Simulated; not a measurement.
All numbers below come from DFT PBE, scalar-relativistic, plane waves, PAW. Cutoff 420 eV, Γ-centred meshes of about 0.25 Å⁻¹ or finer for metals and 0.3 Å⁻¹ for insulators (2π included), Gaussian smearing. No spin polarisation.

Relaxed structures of InBiSe4, with energies over the first row. Coordination counts Se atoms around Bi and In (those within 1.25 times the shortest such distance or 1.15 times the sum of covalent radii, 1.27 where that leaves under three; a plus sign parts nearer from farther groups; the shortest distance is added where it exceeds 1.18 times the sum of covalent radii).

```
#   form                    sites  V (Å³/atom)  coordination  ΔE (meV/atom)
1   P2/m  In 1a; Bi 1f; Se 2m, 2n         30.0  In 2+4, Bi 6              0
2  P-3m1  In 1a; Bi 1b; Se 2d, 2d         26.3    In 6, Bi 6             63
3    I-4      In 2d; Bi 2a; Se 8g         32.9    In 4, Bi 4            135
```

A further structure, relaxed alike:

```xyz
6
Lattice="5.4797 0.0000 0.0000 0.0000 5.4797 0.0000 0.0000 0.0000 5.5729" Properties=species:S:1:pos:R:3 pbc="T T T"
In    0.0000    0.0000    0.0000
Bi    2.7399    2.7399    0.0000
Se    0.0000    2.7399    4.0722
Se    2.7399    0.0000    1.5007
Se    0.0000    2.7399    1.5007
Se    2.7399    0.0000    4.0722
```

Q: Where does it fall in the ranking, and at what energy?

A: It is the highest, 177 meV/atom above row 1, with space group P4/mmm (No. 123) and 27.9 Å³/atom. Counting Se atoms around Bi and In, this cell has In 8 from 3.1 Å, Bi 8 and row 1 has In 2+4, Bi 6. This cell and row 1 both hold Se–Se pairs. Around In lie 8 Se at 3.12 Å and 4 Bi at 3.87 Å; around Bi lie 8 Se at 3.12 Å and 4 In at 3.87 Å; around Se lie 1 Se at 2.57 Å, 1 Se at 3.00 Å, 2 Bi at 3.12 Å and 2 In at 3.12 Å.

Weakly bound directions are ill-defined at this level, which has no dispersion term (P-3m1), and this can change margins and order among such cells. These runs have no spin–orbit coupling, which can matter for Bi. With atoms moved at random, row 1 came back, yet its phonons dip to 18i cm⁻¹, so its stability is open. Other cells relaxed within their symmetry can be saddle points.

Wall time of the runs, where recorded: PBE cell relaxation (4 runs, 6 atoms), 97 s to 12 min each on one thread; PBE phonon run, 11 min on 3 threads. They ran on Intel Xeon Platinum 8259CL (Skylake/Cascade Lake). Launch command of the longest: `dft run input.yaml --threads 1 --pin off --max-ram 2560MiB --backend cpu --events-out ev --progress --plain --runs-dir out`. This isn't a like-for-like benchmark. The hosts were shared, so the times are rough. The program was a development build.
